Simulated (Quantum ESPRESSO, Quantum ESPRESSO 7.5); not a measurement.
**2H-WSe2, 1 layer, stepped through biaxial strain**

What law, if any, do the results for 2H-WSe2, 1 layer follow against biaxial strain?

Method: plane-wave DFT, PBE, GBRV ultrasoft pseudopotentials, in Quantum ESPRESSO 7.5.

Report form: the programs' logs are mostly left out.

## 1. Starting point

The cell holds 3 atoms: 2 Se and 1 W. Its edges and angles: a = 3.320 Å, b = 3.320 Å, c = 18.740 Å, α = 90.0°, β = 90.0°, γ = 120.0°. It derives from WSe2. Vacuum lies along c.

Set-up: Cell and atoms are first relaxed; each strained cell is then held and the atoms relax in it. A periodic run with 15 Å of vacuum in the starting cell gives the vacuum levels, and bands follow along a path. The bands are repeated with spin-orbit coupling and fully relativistic files.

Members -2, -1, 0, 1 and 2 took the same steps and show in the table alone.

## 2. Relaxing cell and ions of the reference

What the set-up leaves free in this member is relaxed.

File ref.relax.in:

```
&control
  prefix = 'ref.relax'
  outdir = './out'
  pseudo_dir = './pseudo'
  nstep = 80
  forc_conv_thr = 0.0004
  calculation = 'vc-relax'
  etot_conv_thr = 1e-06
/
&system
  ibrav = 0
  nat = 3
  ntyp = 2
  ecutwfc = 50
  ecutrho = 250
  occupations = 'smearing'
  smearing = 'fd'
  degauss = 0.004
/
&electrons
  conv_thr = 1e-09
  mixing_beta = 0.4
  electron_maxstep = 120
  mixing_mode = 'plain'
/
&ions
/
&cell
  cell_dofree = '2Dxy'
  press_conv_thr = 0.3
/
ATOMIC_SPECIES
  Se  78.9710  se_pbe_v1.uspp.F.UPF
  W   183.8400  w_pbe_v1.2.uspp.F.UPF
CELL_PARAMETERS angstrom
  3.32000000000000 0.00000000000000 0.00000000000000
  -1.66000000000000 2.87520434056434 0.00000000000000
  0.00000000000000 0.00000000000000 18.74034793390490
ATOMIC_POSITIONS crystal
  Se  0.333333333300 0.666666666700 0.400206016796
  W   0.000000000000 0.000000000000 0.500000000000
  Se  0.333333333300 0.666666666700 0.599793983204
K_POINTS automatic
  12 12 1 0 0 0
```

The run is started by

```sh
$ OMP_NUM_THREADS=1 mpirun -n 4 pw.x -nk 4 -in ref.relax.in > ref.relax.out
```

Run time: 5 min. Hardware: 4 MPI ranks of Arm Neoverse N1, shared host; peak memory 0.92 GiB; 20 min of CPU time.

Relaxation path:

```
step  energy less that of the first step (eV)  largest force (eV/Å)  volume (Å³)
   1                                   0.0000                2.5026       178.89
   2                                  -0.2503                1.8988       177.26
   3                                  -0.4333                1.1077       175.74
   4                                  -0.5059                0.1712       174.31
   5                                  -0.5115                0.0671       175.06
   6                                  -0.5147                0.1070       175.83
   7                                  -0.5176                0.0996       176.68
   8                                  -0.5205                0.0516       177.97
   9                                  -0.5210                0.0064       178.70
  10                                  -0.5210                0.0016       178.69
  11                                  -0.5209                0.0016       178.69
```

```
cell as run  before  after  change
      a (Å)   3.320  3.318  -0.1 %
      b (Å)   3.320  3.318  -0.1 %
```

The atoms that moved most (Å, along periodic axes as changes of fractional coordinates times the final cell, across vacuum about the mean position):

```csv
atom,dx,dy,dz,length
Se3,0.000,0.000,-0.190,0.190
Se1,0.000,0.000,0.190,0.190
```

The relaxed structure:

```xyz
3
Lattice="3.3182 0.0000 0.0000 -1.6591 2.8736 0.0000 0.0000 0.0000 18.7403" Properties=species:S:1:pos:R:3
Se    0.0000    1.9157    7.6898
W     0.0000    0.0000    9.3702
Se    0.0000    1.9157   11.0506
```

 The last row is no step: it is a fresh SCF in the final cell with a new plane-wave basis, +0 meV from the row before.

Read from the output:

```
free energy  : -3353.3916 eV
Fermi energy : 1.091 eV
```

## 3. Relaxing the ions, -4 %

File m0.relax.in:

```
&control
  prefix = 'm0.relax'
  outdir = './out'
  pseudo_dir = './pseudo'
  nstep = 40
  forc_conv_thr = 0.0003
  calculation = 'relax'
  tstress = .true.
/
&system
  ibrav = 0
  nat = 3
  ntyp = 2
  ecutwfc = 50
  ecutrho = 250
  occupations = 'smearing'
  smearing = 'fd'
  degauss = 0.002
/
&electrons
  conv_thr = 1e-09
  mixing_beta = 0.4
  electron_maxstep = 120
  mixing_mode = 'plain'
/
&ions
/
ATOMIC_SPECIES
  Se  78.9710  se_pbe_v1.uspp.F.UPF
  W   183.8400  w_pbe_v1.2.uspp.F.UPF
CELL_PARAMETERS angstrom
  3.18543293760000 0.00000000000000 0.00000000000000
  -1.59271646880000 2.75866584576000 0.00000000000000
  0.00000000000000 0.00000000000000 18.74034793400000
ATOMIC_POSITIONS crystal
  Se  0.333333333300 0.666666666700 0.410331696300
  W   0.000000000000 0.000000000000 0.500000000000
  Se  0.333333333300 0.666666666700 0.589668303700
K_POINTS automatic
  12 12 1 0 0 0
```

The run is started by

```sh
$ OMP_NUM_THREADS=1 mpirun -n 4 pw.x -nk 4 -in m0.relax.in > m0.relax.out
```

Elapsed: 2.1 min, on 4 MPI ranks; peak memory 0.82 GiB; 8.4 min of CPU time.

Relaxation path:

| step | energy less that of the first step (eV) | largest force (eV/Å) |
| --- | --- | --- |
| 1 | 0.0000 | 0.9609 |
| 2 | -0.0303 | 0.5762 |
| 3 | -0.0466 | 0.1755 |
| 4 | -0.0483 | 0.0072 |
| 5 | -0.0483 | 0.0001 |

The atoms that moved most (Å):

```
atom     dx     dy      dz  length
 Se1  0.000  0.000  -0.051   0.051
 Se3  0.000  0.000   0.051   0.051
```

Final coordinates:

```
CELL_PARAMETERS angstrom
3.18543 0.00000 0.00000
-1.59272 2.75867 0.00000
0.00000 0.00000 18.74035
ATOMIC_POSITIONS crystal
Se 0.33333 0.66667 0.40759
W 0.00000 0.00000 0.50000
Se 0.33333 0.66667 0.59241
```

The relaxation lowers the energy by 16 meV an atom.

This step gave:

| Item | Value |
| --- | --- |
| free energy | -3353.2382 eV |
| Fermi energy | 1.509 eV |

## 4. Ground state, -4 %

The self-consistent run of this member.

File m0.scf.in:

```
&control
  prefix = 'm0.scf'
  outdir = './out'
  pseudo_dir = './pseudo'
  calculation = 'scf'
  tprnfor = .true.
/
&system
  ibrav = 0
  nat = 3
  ntyp = 2
  ecutwfc = 40
  ecutrho = 200
  occupations = 'smearing'
  smearing = 'fd'
  degauss = 0.002
  nbnd = 17
/
&electrons
  conv_thr = 1e-09
  mixing_beta = 0.4
  electron_maxstep = 120
  mixing_mode = 'plain'
/
ATOMIC_SPECIES
  Se  78.9710  se_pbe_v1.uspp.F.UPF
  W   183.8400  w_pbe_v1.2.uspp.F.UPF
CELL_PARAMETERS angstrom
  3.18543293760000 0.00000000000000 0.00000000000000
  -1.59271646880000 2.75866584576000 0.00000000000000
  0.00000000000000 0.00000000000000 18.74034793400000
ATOMIC_POSITIONS crystal
  Se  0.333333333300 0.666666666700 0.407585433700
  W   0.000000000000 0.000000000000 0.500000000000
  Se  0.333333333300 0.666666666700 0.592414566300
K_POINTS automatic
  12 12 1 0 0 0
```

The run is started by

```sh
$ OMP_NUM_THREADS=1 mpirun -n 4 pw.x -nk 4 -in m0.scf.in > m0.scf.out
```

The job ended after 20 s (4 MPI ranks; peak memory 0.63 GiB).

This step gave:

| Property | Result |
| --- | --- |
| free energy | -3353.1660 eV |
| Fermi energy | 1.508 eV |
| valence top, on the run's zero | 0.8705 eV |
| conduction bottom, on the run's zero | 2.321 eV |
| gap by band count | 1.450 eV |

## 5. Potential by pp.x, -4 %

plot_num = 11 writes the bare and Hartree potential, from which vacuum levels or, in a crystal, the mean potential are read.

File m0.pot.in:

```
&inputpp
  prefix = 'm0.scf'
  outdir = './out'
  filplot = 'm0.pot.dat'
  plot_num = 11
/
```

The run is started by

```sh
$ OMP_NUM_THREADS=1 mpirun -n 4 pp.x -in m0.pot.in > m0.pot.out
```

Wall time 1.4 s (4 MPI ranks); peak memory 0.12 GiB; 5 s of CPU time.

Read from the output:

| Property | Result |
| --- | --- |
| slope of the potential above | 9.29e-5 eV/Å |
| upper vacuum line continued to the top atoms, over the valence top | 4.937 eV |
| slope of the potential below | -5.14e-5 eV/Å |
| lower vacuum line continued to the bottom atoms, over the valence top | 4.937 eV |
| vacuum level at the upper face over the valence top of the mesh | 4.937 eV |
| vacuum level at the lower face over the valence top of the mesh | 4.937 eV |

Electrostatic potential energy of an electron; zero at the highest filled level of the SCF mesh. Potential energy, planar mean against z:

z (Å), potential energy, planar mean (eV) and a bar from the least value:
```
      0.0        4.9 ##############################
      0.5        4.9 ##############################
      1.0        4.9 ##############################
      1.5        4.9 ##############################
      2.0        4.9 ##############################
      2.5        4.9 ##############################
      3.0        4.9 ##############################
      3.5        4.9 ##############################
      4.0        4.9 ##############################
      4.5        4.9 ##############################
      5.0        4.9 ##############################
      5.5        4.8 ##############################
      6.0        4.5 #############################
      6.5        3.0 ###########################
      7.0       -3.6 ##################
      7.5      -16.7 #
      8.0      -12.7 ######
      8.5       -5.4 ################
      9.0      -10.2 ##########
      9.5      -11.8 #######
     10.0       -7.3 #############
     10.5       -7.3 ##############
     11.0      -17.3 
     11.5      -10.6 #########
     12.0        1.0 #########################
     12.5        4.1 #############################
     13.0        4.7 ##############################
     13.5        4.9 ##############################
     14.0        4.9 ##############################
     14.5        4.9 ##############################
     15.0        4.9 ##############################
     15.5        4.9 ##############################
     16.0        4.9 ##############################
     16.5        4.9 ##############################
     17.0        4.9 ##############################
     17.5        4.9 ##############################
     18.0        4.9 ##############################
     18.5        4.9 ##############################
```

## 6. Band structure, -4 %

Bands along a path place the edges.

m0.bands.in is the input of step 4 with these lines changed:

```diff
@@ -1,7 +1,6 @@
 &control
-  prefix = 'm0.scf'
+  prefix = 'm0.bands'
   outdir = './out'
   pseudo_dir = './pseudo'
-  calculation = 'scf'
-  tprnfor = .true.
+  calculation = 'bands'
 /
@@ -16,6 +15,6 @@
   degauss = 0.002
-  nbnd = 17
+  nbnd = 19
 /
 &electrons
-  conv_thr = 1e-09
+  conv_thr = 1e-07
   mixing_beta = 0.4
@@ -35,3 +34,7 @@
   Se  0.333333333300 0.666666666700 0.592414566300
-K_POINTS automatic
-  12 12 1 0 0 0
+K_POINTS crystal_b
+4
+  0.0000000000 0.0000000000 0.0000000000 12
+  0.5000000000 0.0000000000 0.0000000000 12
+  0.3333333333 0.3333333333 0.0000000000 12
+  0.0000000000 0.0000000000 0.0000000000 1
```

The run is started by

```sh
$ cp -r out/m0.scf.save out/m0.bands.save
$ cp out/m0.scf.xml out/m0.bands.xml
$ OMP_NUM_THREADS=1 mpirun -n 4 pw.x -nk 4 -in m0.bands.in > m0.bands.out
```

Elapsed: 28 s, on 4 MPI ranks; peak memory 0.31 GiB; 1.9 min of CPU time.

This step gave:

* valence top, on the run's zero: 0.8704 eV
* conduction bottom, on the run's zero: 2.320 eV

Band numbers count within the set of bands kept for display. Electronic bands along the path, in eV, zero at the highest filled level of the SCF mesh; v1 is the highest filled band, c1 the lowest empty one:

```csv
point,v4,v3,v2,v1,c1,c2,c3,c4
Γ,-2.02,-0.84,-0.81,-0.81,3.29,3.29,3.36,3.36
halfway,-1.99,-1.89,-1.17,-1.15,1.72,2.60,2.92,4.19
M,-2.79,-2.51,-1.12,-0.55,2.88,2.93,3.73,4.50
halfway,-3.35,-2.70,-2.47,-0.35,2.56,3.17,3.39,4.55
K,-3.73,-3.57,-2.64,0.00,2.14,2.49,3.63,5.36
halfway,-3.26,-1.91,-1.38,-0.73,1.45,2.66,2.72,4.32
Γ,-2.02,-0.84,-0.81,-0.81,3.29,3.29,3.36,3.36
```

Along this path the valence top lies at K and the conduction bottom between K and Γ.

## 7. Self-consistent run, -4 %

Level of this step: plane-wave DFT, PBE, PseudoDojo fully relativistic norm-conserving pseudopotentials (Quantum ESPRESSO 7.5).

m0.soc.in is the input of step 4 with these lines changed:

```diff
@@ -1,3 +1,3 @@
 &control
-  prefix = 'm0.scf'
+  prefix = 'm0.soc'
   outdir = './out'
@@ -11,4 +11,4 @@
   ntyp = 2
-  ecutwfc = 40
-  ecutrho = 200
+  ecutwfc = 78
+  ecutrho = 312
   occupations = 'smearing'
@@ -16,6 +16,8 @@
   degauss = 0.002
-  nbnd = 17
+  noncolin = .true.
+  lspinorb = .true.
+  nbnd = 52
 /
 &electrons
-  conv_thr = 1e-09
+  conv_thr = 1e-07
   mixing_beta = 0.4
@@ -25,4 +27,4 @@
 ATOMIC_SPECIES
-  Se  78.9710  se_pbe_v1.uspp.F.UPF
-  W   183.8400  w_pbe_v1.2.uspp.F.UPF
+  Se  78.9710  Se.dojo-fr-pbe-0.4-standard.upf
+  W   183.8400  W.dojo-fr-pbe-0.4-standard.upf
 CELL_PARAMETERS angstrom
@@ -36,2 +38,2 @@
 K_POINTS automatic
-  12 12 1 0 0 0
+  6 6 1 0 0 0
```

The run is started by

```sh
$ OMP_NUM_THREADS=1 mpirun -n 4 pw.x -nk 2 -in m0.soc.in > m0.soc.out
```

Elapsed: 2 min, on 4 MPI ranks; peak memory 0.88 GiB; 8 min of CPU time.

This step gave:

| Quantity | Value |
| --- | --- |
| free energy | -8666.3255 eV |
| Fermi energy | 2.498 eV |
| valence top, on the run's zero | 1.916 eV |
| conduction bottom, on the run's zero | 3.083 eV |
| gap by band count | 1.167 eV |

## 8. Bands along a path, -4 %

File m0.soc.bands.in:

```
&control
  prefix = 'm0.soc.bands'
  outdir = './out'
  pseudo_dir = './pseudo'
  calculation = 'bands'
/
&system
  ibrav = 0
  nat = 3
  ntyp = 2
  ecutwfc = 78
  ecutrho = 312
  occupations = 'smearing'
  smearing = 'fd'
  degauss = 0.002
  noncolin = .true.
  lspinorb = .true.
  nbnd = 52
/
&electrons
  conv_thr = 1e-07
  mixing_beta = 0.4
  electron_maxstep = 120
  mixing_mode = 'plain'
/
ATOMIC_SPECIES
  Se  78.9710  Se.dojo-fr-pbe-0.4-standard.upf
  W   183.8400  W.dojo-fr-pbe-0.4-standard.upf
CELL_PARAMETERS angstrom
  3.18543293760000 0.00000000000000 0.00000000000000
  -1.59271646880000 2.75866584576000 0.00000000000000
  0.00000000000000 0.00000000000000 18.74034793400000
ATOMIC_POSITIONS crystal
  Se  0.333333333300 0.666666666700 0.407585433700
  W   0.000000000000 0.000000000000 0.500000000000
  Se  0.333333333300 0.666666666700 0.592414566300
K_POINTS crystal_b
4
  0.0000000000 0.0000000000 0.0000000000 10
  0.5000000000 0.0000000000 0.0000000000 10
  0.3333333333 0.3333333333 0.0000000000 10
  0.0000000000 0.0000000000 0.0000000000 1
```

The run is started by

```sh
$ cp -r out/m0.soc.save out/m0.soc.bands.save
$ cp out/m0.soc.xml out/m0.soc.bands.xml
$ OMP_NUM_THREADS=1 mpirun -n 4 pw.x -nk 4 -in m0.soc.bands.in > m0.soc.bands.out
```

Wall time 4.8 min (4 MPI ranks); peak memory 0.93 GiB.

This step gave:

| Quantity | Value |
| --- | --- |
| valence top, on the run's zero | 1.917 eV |
| conduction bottom, on the run's zero | 3.084 eV |
| gap by band count | 1.166 eV |

Band numbers count within the set of bands kept for display. The electronic bands at the labelled points (eV, zero at the highest filled level of the SCF mesh; v1 is the highest filled band, c1 the lowest empty one):

```csv
point,v4,v3,v2,v1,c1,c2,c3,c4
Γ,-0.83,-0.83,-0.82,-0.82,2.90,2.90,3.09,3.09
halfway,-1.46,-1.46,-1.21,-1.21,1.50,1.50,2.38,2.38
M,-1.36,-1.36,-0.72,-0.72,2.53,2.53,2.82,2.82
halfway,-2.65,-2.61,-0.73,-0.38,2.25,2.37,2.88,2.95
K,-2.89,-2.81,-0.41,0.00,1.77,1.92,2.33,2.42
halfway,-1.70,-1.47,-1.05,-0.78,1.17,1.31,2.39,2.41
Γ,-0.83,-0.83,-0.82,-0.82,2.90,2.90,3.09,3.09
```

Along this path the valence top lies at K and the conduction bottom between K and Γ.

## 9. Relaxation with pw.x, -3 %

Level of this step: plane-wave DFT, PBE, GBRV ultrasoft pseudopotentials (Quantum ESPRESSO 7.5).

File m1.relax.in:

```
&control
  prefix = 'm1.relax'
  outdir = './out'
  pseudo_dir = './pseudo'
  nstep = 40
  forc_conv_thr = 0.0003
  calculation = 'relax'
  tstress = .true.
/
&system
  ibrav = 0
  nat = 3
  ntyp = 2
  ecutwfc = 50
  ecutrho = 250
  occupations = 'smearing'
  smearing = 'fd'
  degauss = 0.002
/
&electrons
  conv_thr = 1e-09
  mixing_beta = 0.4
  electron_maxstep = 120
  mixing_mode = 'plain'
/
&ions
/
ATOMIC_SPECIES
  Se  78.9710  se_pbe_v1.uspp.F.UPF
  W   183.8400  w_pbe_v1.2.uspp.F.UPF
CELL_PARAMETERS angstrom
  3.21861453070000 0.00000000000000 0.00000000000000
  -1.60930726535000 2.78740194832000 0.00000000000000
  0.00000000000000 0.00000000000000 18.74034793400000
ATOMIC_POSITIONS crystal
  Se  0.333333333300 0.666666666700 0.410331696300
  W   0.000000000000 0.000000000000 0.500000000000
  Se  0.333333333300 0.666666666700 0.589668303700
K_POINTS automatic
  12 12 1 0 0 0
```

The run is started by

```sh
$ OMP_NUM_THREADS=1 mpirun -n 4 pw.x -nk 4 -in m1.relax.in > m1.relax.out
```

Run time: 1.7 min. Hardware: 4 MPI ranks; peak memory 0.83 GiB.

Step by step:

```csv
step,energy less that of the first step (eV),largest force (eV/Å)
1,0.0000,0.6958
2,-0.0160,0.4264
3,-0.0250,0.1418
4,-0.0261,0.0044
```

The atoms that moved most (Å):

```
atom     dx     dy      dz  length
 Se3  0.000  0.000   0.038   0.038
 Se1  0.000  0.000  -0.038   0.038
```

Final coordinates:

```xyz
3
Lattice="3.2186 0.0000 0.0000 -1.6093 2.7874 0.0000 0.0000 0.0000 18.7403" Properties=species:S:1:pos:R:3
Se    0.0000    1.8583    7.6518
W     0.0000    0.0000    9.3702
Se    0.0000    1.8583   11.0885
```

The relaxation lowers the energy by 9 meV an atom.

This step gave:

```
free energy  : -3353.3063 eV
Fermi energy : 1.559 eV
```

## 10. SCF with pw.x, -3 %

File m1.scf.in:

```
&control
  prefix = 'm1.scf'
  outdir = './out'
  pseudo_dir = './pseudo'
  calculation = 'scf'
  tprnfor = .true.
/
&system
  ibrav = 0
  nat = 3
  ntyp = 2
  ecutwfc = 40
  ecutrho = 200
  occupations = 'smearing'
  smearing = 'fd'
  degauss = 0.002
  nbnd = 17
/
&electrons
  conv_thr = 1e-09
  mixing_beta = 0.4
  electron_maxstep = 120
  mixing_mode = 'plain'
/
ATOMIC_SPECIES
  Se  78.9710  se_pbe_v1.uspp.F.UPF
  W   183.8400  w_pbe_v1.2.uspp.F.UPF
CELL_PARAMETERS angstrom
  3.21861453070000 0.00000000000000 0.00000000000000
  -1.60930726535000 2.78740194832000 0.00000000000000
  0.00000000000000 0.00000000000000 18.74034793400000
ATOMIC_POSITIONS crystal
  Se  0.333333333300 0.666666666700 0.408307983200
  W   0.000000000000 0.000000000000 0.500000000000
  Se  0.333333333300 0.666666666700 0.591692016800
K_POINTS automatic
  12 12 1 0 0 0
```

The run is started by

```sh
$ OMP_NUM_THREADS=1 mpirun -n 4 pw.x -nk 4 -in m1.scf.in > m1.scf.out
```

Run time: 20 s. Hardware: 4 MPI ranks; peak memory 0.37 GiB.

Numbers from this step:

```
free energy                          : -3353.2343 eV
Fermi energy                         : 1.558 eV
valence top, on the run's zero       : 0.7334 eV
conduction bottom, on the run's zero : 2.244 eV
gap by band count                    : 1.510 eV
```

## 11. Ground state, -3 %

Level of this step: plane-wave DFT, PBE, PseudoDojo fully relativistic norm-conserving pseudopotentials (Quantum ESPRESSO 7.5).

m1.soc.in is the input of step 10 with these lines changed:

```diff
@@ -1,3 +1,3 @@
 &control
-  prefix = 'm1.scf'
+  prefix = 'm1.soc'
   outdir = './out'
@@ -11,4 +11,4 @@
   ntyp = 2
-  ecutwfc = 40
-  ecutrho = 200
+  ecutwfc = 78
+  ecutrho = 312
   occupations = 'smearing'
@@ -16,6 +16,8 @@
   degauss = 0.002
-  nbnd = 17
+  noncolin = .true.
+  lspinorb = .true.
+  nbnd = 52
 /
 &electrons
-  conv_thr = 1e-09
+  conv_thr = 1e-07
   mixing_beta = 0.4
@@ -25,4 +27,4 @@
 ATOMIC_SPECIES
-  Se  78.9710  se_pbe_v1.uspp.F.UPF
-  W   183.8400  w_pbe_v1.2.uspp.F.UPF
+  Se  78.9710  Se.dojo-fr-pbe-0.4-standard.upf
+  W   183.8400  W.dojo-fr-pbe-0.4-standard.upf
 CELL_PARAMETERS angstrom
@@ -36,2 +38,2 @@
 K_POINTS automatic
-  12 12 1 0 0 0
+  6 6 1 0 0 0
```

The run is started by

```sh
$ OMP_NUM_THREADS=1 mpirun -n 4 pw.x -nk 2 -in m1.soc.in > m1.soc.out
```

Wall time 1.7 min (4 MPI ranks); peak memory 0.87 GiB; 6.7 min of CPU time.

Numbers from this step:

- free energy: -8666.3945 eV
- Fermi energy: 2.386 eV
- valence top, on the run's zero: 1.773 eV
- conduction bottom, on the run's zero: 2.982 eV
- gap by band count: 1.208 eV

## 12. Relaxing the ions, 3 %

Level of this step: plane-wave DFT, PBE, GBRV ultrasoft pseudopotentials (Quantum ESPRESSO 7.5).

File m7.relax.in:

```
&control
  prefix = 'm7.relax'
  outdir = './out'
  pseudo_dir = './pseudo'
  nstep = 40
  forc_conv_thr = 0.0003
  calculation = 'relax'
  tstress = .true.
/
&system
  ibrav = 0
  nat = 3
  ntyp = 2
  ecutwfc = 50
  ecutrho = 250
  occupations = 'smearing'
  smearing = 'fd'
  degauss = 0.002
/
&electrons
  conv_thr = 1e-09
  mixing_beta = 0.4
  electron_maxstep = 120
  mixing_mode = 'plain'
/
&ions
/
ATOMIC_SPECIES
  Se  78.9710  se_pbe_v1.uspp.F.UPF
  W   183.8400  w_pbe_v1.2.uspp.F.UPF
CELL_PARAMETERS angstrom
  3.41770408930000 0.00000000000000 0.00000000000000
  -1.70885204465000 2.95981856368000 0.00000000000000
  0.00000000000000 0.00000000000000 18.74034793400000
ATOMIC_POSITIONS crystal
  Se  0.333333333300 0.666666666700 0.410331696300
  W   0.000000000000 0.000000000000 0.500000000000
  Se  0.333333333300 0.666666666700 0.589668303700
K_POINTS automatic
  12 12 1 0 0 0
```

The run is started by

```sh
$ OMP_NUM_THREADS=1 mpirun -n 4 pw.x -nk 4 -in m7.relax.in > m7.relax.out
```

It took 2.4 min on 4 MPI ranks; peak memory 0.92 GiB; 9.5 min of CPU time.

Relaxation path:

| step | energy less that of the first step (eV) | largest force (eV/Å) |
| --- | --- | --- |
| 1 | 0.0000 | 0.5658 |
| 2 | -0.0111 | 0.3864 |
| 3 | -0.0184 | 0.1822 |
| 4 | -0.0204 | 0.0061 |
| 5 | -0.0204 | 0.0001 |

The atoms that moved most (Å):

| atom | dx | dy | dz | length |
| --- | --- | --- | --- | --- |
| Se1 | 0.000 | 0.000 | 0.036 | 0.036 |
| Se3 | 0.000 | 0.000 | -0.036 | 0.036 |

Final coordinates:

```xyz
3
Lattice="3.4177 0.0000 0.0000 -1.7089 2.9598 0.0000 0.0000 0.0000 18.7403" Properties=species:S:1:pos:R:3
Se    0.0000    1.9732    7.7253
W     0.0000    0.0000    9.3702
Se    0.0000    1.9732   11.0151
```

The relaxation lowers the energy by 7 meV an atom.

Read from the output:

| Item | Value |
| --- | --- |
| free energy | -3353.3232 eV |
| Fermi energy | 0.4962 eV |

(Continued in part 2 of 2.)

[Logs are printed without paths, hosts, clocks, repeated set-up lines and the standing remarks that a program may print on its own settings, such as how far it seeks lower states.]

[Hosts, paths, dates, database ids (printed as entryN), source tags and the programs' standing remarks are cut or masked in the printed files.]

[Maps of the electrostatic potential energy from the unnamed code leave out the sawtooth potential of an applied field or a dipole correction, so their vacuum need not be flat; planar profiles and work functions include it.]
